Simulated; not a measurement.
Put PbClF in P4_2/mmc (No. 131): Pb on 2c; Cl on 2e; F on 2f. Recipe of this trial structure of PbClF: ordered mixture on the anion sites of fluorite (occupants of the shared sites, in ratio, F: 2, Cl: 2).

Method: DFT PBE, scalar-relativistic, plane waves, PAW. Cutoff 420 eV, Γ-centred mesh, Gaussian smearing, no spin polarisation.

Energies over the elements count from the elements' standard structures at the same level (Cl₂, F₂ as molecules), with no fitted energy shifts.

Q: Give the relaxed lattice parameters and positions.

A:

Space group P4_2/mmc (No. 131). a = 4.645 Å, b = 4.645 Å, c = 6.773 Å, α = 90.00°, β = 90.00°, γ = 90.00°
| atom | site | symmetry | x | y | z |
| --- | --- | --- | --- | --- | --- |
| Pb | 2c | mmm. | 0.0000 | 0.5000 | 0.0000 |
| Cl | 2e | -4m2 | 0.0000 | 0.0000 | 0.7500 |
| F | 2f | -4m2 | 0.5000 | 0.5000 | 0.2500 |

Pb is surrounded by 4 Cl at 2.87 Å and 4 F at 2.87 Å; around Cl lie 4 Pb at 2.87 Å, 4 F at 3.28 Å and 2 Cl at 3.39 Å; F has 4 Pb at 2.87 Å, 4 Cl at 3.28 Å and 2 F at 3.39 Å (long contacts). Another local minimum with the same sites may exist.

Q: Where does its energy lie, and is it a metal?

A: The energy over the elements is −1.619 eV/atom and the gap on the 6×6×4 mesh of the 6-atom cell is 3.01 eV. It lies below the elements, which doesn't yet make it stable against other compounds or structures.

The last run used Gaussian smearing of 0.02 eV. These runs have no spin–orbit coupling, which can matter for Pb. Kohn–Sham gaps at this level usually fall short of measured ones. The missing spin–orbit coupling can work the other way here. Symmetry constrained the relaxation, so the result can be a saddle point.

Wall time of the runs with 6 atoms in the input, where recorded: PBE single point, 11 s; PBE cell relaxation (2 runs), 87 to 88 s each. They ran on one thread of AMD EPYC 7571. Launch command: `dft run input.yaml --threads 1 --pin off --max-ram 2048MiB --backend cpu --events-out ev --progress --plain --runs-dir out`. This isn't a like-for-like benchmark. The hosts were shared with other jobs. The program was a development build.
